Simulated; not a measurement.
**Notes on Tl₂HgGeSe₄**

```
CELL_PARAMETERS angstrom
-3.94241 3.94241 3.33447
3.94241 -3.94241 3.33447
3.94241 3.94241 -3.33447
ATOMIC_POSITIONS crystal
Tl 0.50000 0.00000 0.50000
Tl 0.00000 0.50000 0.50000
Hg 0.50000 0.50000 0.00000
Ge 0.00000 0.00000 0.00000
Se 0.40113 0.40113 0.35148
Se 0.59887 0.95035 0.00000
Se 0.04965 0.04965 0.64852
Se 0.95035 0.59887 0.00000
```

Single point with PBE, no spin polarisation. Cutoff 420 eV, PAW datasets, 6×6×6 Γ-centred k mesh, fermi-dirac filling (width 0.1 eV).

Forces: The largest is on Se6 (and as large on other atoms): 0.54 eV/Å, components (-0.25, 0.25, 0.41). It makes 11° with the line to a nearest neighbour, Ge4 at 2.47 Å, pointing towards it.
Charges: Bader charges in e: Tl +0.51, Hg +0.34, Ge +0.87, Se -0.56. In the mean Ge gives up most and Se takes most.
Contacts: Ge–Se at 2.47 Å: least valence density 0.51 e/Å³ and ELF 0.69 there. Hg–Se at 2.68 Å: least valence density 0.39 e/Å³ and ELF 0.33 there. Tl–Se at 3.27 Å: least valence density 0.14 e/Å³ and ELF 0.17 there. These are pseudo-fields; inside the PAW spheres they differ from the all-electron ones.
Electronic structure: Counting bands on this mesh leaves a gap of 0.11 eV, but it is narrow, so a finer mesh and a narrower smearing would have to settle it.
Stress: The pressure is 2.4 GPa (compression positive), so with the atoms held at these fractions the cell would first expand.

Origin: a known structure type with other elements, at an estimated volume, so it need not be a known compound. Caveats: the gap is not wide against the smearing.

Timing: the run behind this (8 atoms in its input) needed 3.1 min of wall time on one thread of Arm Neoverse V1, with a peak memory of 0.95 GiB. Command: `dft run input.yaml --threads 1 --pin off --max-ram 2560MiB --backend cpu --events-out ev --progress --plain --runs-dir out`. The host was shared with other jobs. The program was a development build.
